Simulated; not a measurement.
Crystal: TiTe.

```
CELL_PARAMETERS angstrom
3.63109 0.00000 0.00000
0.00000 3.63109 0.00000
0.00000 0.00000 3.63109
ATOMIC_POSITIONS crystal
Ti 0.00000 0.00000 0.00000
Te 0.50000 0.50000 0.50000
```

The cell comes from a database or a generator and needn't be the stable form of this composition.

| Property | Result |
| --- | --- |
| Program | unnamed code |
| Task | relaxation of cell and atoms |
| Functional | HSE06 |
| Potentials or basis | built-in PAW |
| Cutoff | 420 eV (not typed: the program's choice for these potentials) |
| k mesh | 4 × 4 × 4 |
| Occupations | fermi-dirac, width 0.05 eV |
| Spin | no spin polarisation |

At the start: volume 23.94 Å³/atom.

Task: Where does the relaxation end?

Result: It ends after 6 steps and the volume is 19.57 Å³/atom (-18.3 %); space group Pm-3m (No. 221, to 0.05 Å).

Step by step:
| step | energy change (eV) | largest force (eV/Å) | volume (Å³) |
| --- | --- | --- | --- |
| 1 | 0.0000 | 0.0000 | 47.88 |
| 2 | -0.4108 | 0.0000 | 41.21 |
| 3 | -0.4365 | 0.0000 | 38.18 |
| 4 | -0.4443 | 0.0000 | 39.23 |
| 5 | -0.4444 | 0.0000 | 39.14 |
| 6 | -0.4423 | 0.0000 | 39.14 |

Final structure:
```
CELL_PARAMETERS angstrom
3.39516 0.00000 0.00000
0.00000 3.39516 0.00000
0.00000 0.00000 3.39516
ATOMIC_POSITIONS crystal
Ti 0.00000 0.00000 0.00000
Te 0.50000 0.50000 0.50000
```

Caveat: the k mesh is coarse (spacing up to 0.43 Å⁻¹), so the values aren't converged, least of all with exact exchange; the volume moved by over 15 %; the plane-wave basis is chosen anew once the cell has moved, so the energies of steps on either side of that aren't comparable; the PAW data sets come from PBE, with cores solved anew for the run's functional, which leaves a small shift of forces and pressure.

Run time: the HSE06 cell relaxation behind this (2 atoms in its input) took 3.2 min on one NVIDIA H100 GPU, with 2 threads of AMD EPYC 7R13 (Zen 3). The host was shared, so the time is rough. The program was a development build.
